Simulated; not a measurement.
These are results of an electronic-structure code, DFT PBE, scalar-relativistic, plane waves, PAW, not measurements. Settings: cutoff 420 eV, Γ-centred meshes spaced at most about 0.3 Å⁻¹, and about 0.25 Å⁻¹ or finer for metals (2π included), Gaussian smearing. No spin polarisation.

These are static total energies at zero pressure.

Compare these two cells of Hf3Si2, each relaxed at this level.

A. Space group Immm (No. 71), orthorhombic, a = 3.967 Å, b = 5.793 Å, c = 8.021 Å. Around Hf on a site of symmetry mmm lie 4 Si at 2.62 Å, 4 Hf at 3.08 Å and 4 Hf at 3.33 Å; Hf on a site of symmetry mm2 is surrounded by 6 Si at 2.84–2.92 Å, 2 Hf at 3.08 Å, 3 Hf at 3.30–3.33 Å and 4 Hf at 3.58 Å; around Si lie 1 Si at 2.37 Å, 2 Hf at 2.62 Å and 6 Hf at 2.84–2.92 Å.

B. Space group P4/mbm (No. 127), tetragonal, a = 7.035 Å, c = 3.666 Å. Hf on a site of symmetry 4/m is surrounded by 4 Si at 2.79 Å, 8 Hf at 3.18 Å and 2 Hf at 3.67 Å; Hf on a site of symmetry m2m has 6 Si at 2.73–2.80 Å and 4 Hf at 3.18 Å; around Si lie 1 Si at 2.47 Å and 8 Hf at 2.73–2.80 Å.

**Question.** Which form is favoured at zero pressure, and by what margin per atom?

**Answer.** B is lower, by 191 meV/atom. A has space group Immm (No. 71), 18.4 Å³/atom and no gap on its mesh; B has space group P4/mbm (No. 127), 18.1 Å³/atom and no gap. A and B both hold Si–Si pairs. Origin: A, invented; B, reached from a Materials Project cell, among other starts.

Spin–orbit coupling, which can matter for Hf, is left out. Cells relaxed within their symmetry can be saddle points.
